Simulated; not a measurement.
Levels of theory for MoTe2 (bilayer, stacking AB)

All numbers come from a plane-wave code. No spin polarisation and no zero-point or thermal motion; the cell was built from a prototype and may be hypothetical.

A MoTe2 bilayer, stacking AB, relaxed with r2SCAN+rVV10. The sheet's in-plane cell has a = 3.542 Å, b = 3.542 Å (γ = 120.0°), and its outermost atoms lie 10.72 Å apart along the normal. Around Mo lie 6 Te at 2.72 Å; around Te lie 3 Mo at 2.72 Å.

```cif
data_structure
_symmetry_space_group_name_H-M 'P 1'
_symmetry_Int_Tables_number 1
_cell_length_a 3.5422
_cell_length_b 3.5422
_cell_length_c 45.5344
_cell_angle_alpha 90.000
_cell_angle_beta 90.000
_cell_angle_gamma 120.000
_cell_volume 494.78
loop_
_atom_site_label
_atom_site_type_symbol
_atom_site_fract_x
_atom_site_fract_y
_atom_site_fract_z
_atom_site_occupancy
Mo1 Mo 0.33333 0.66667 0.22917 1
Te1 Te 0.66667 0.33333 0.26856 1
Te2 Te 0.66667 0.33333 0.18978 1
Mo2 Mo 0.66667 0.33333 0.38577 1
Te3 Te 0.00000 0.00000 0.42513 1
Te4 Te 0.00000 0.00000 0.34635 1
```
Two periodic directions, a and b.

Gaps on the r2SCAN+rVV10 cell, each the least over its mesh and the special points:

| level | k mesh | gap (eV) | kind | edges | least direct gap (eV) |
| --- | --- | --- | --- | --- | --- |
| LDA | 12×12×1 | 0.99 | indirect | Γ → K | 1.03 |
| PBE | 12×12×1 | 1.02 | indirect | Γ → K | 1.03 |
| r2SCAN | 12×12×1 | 1.11 | direct | K | 1.11 |
| HSE06 | 6×6×1 | 1.45 | direct | K | 1.45 |
| PBE0 | 6×6×1 | 2.10 | direct | K | 2.10 |

PBE: smearing of 0.02 eV; the others have fixed occupations.
Wave cutoffs: 420 eV, 500 eV (r2SCAN).

With HSE06 the gap is 1.45 eV and direct, at K.

r2SCAN covers 22 % of the step from PBE to HSE06, while HSE06 needs about 13 times r2SCAN's rough cost (on a coarser mesh). Direct and least gap lie within 0.04 eV at some levels, so the kind of gap isn't settled.

Spin-orbit coupling is left out, which matters wherever the heavy atoms make up the band edges.

Time and hardware: 7 timed runs behind this (inputs of 6 atoms) needed 19 s to 8.1 min of wall time each (median 49 s), on 4 threads of Arm Neoverse V2. Of these: LDA single point, 19 s; PBE band structure, 26 s; r2SCAN single point, 36 s; r2SCAN+rVV10 relaxation, 4.8 min; PBE0 single point, 8.1 min; HSE06 single point, 8.1 min. Launch command: `dft run input.yaml --threads 4 --pin off --max-ram 5529MiB --backend cpu --events-out ev --progress --plain --runs-dir out`. The times give a sense of scale, and aren't a controlled comparison. The hosts were shared, and the program was a development build.
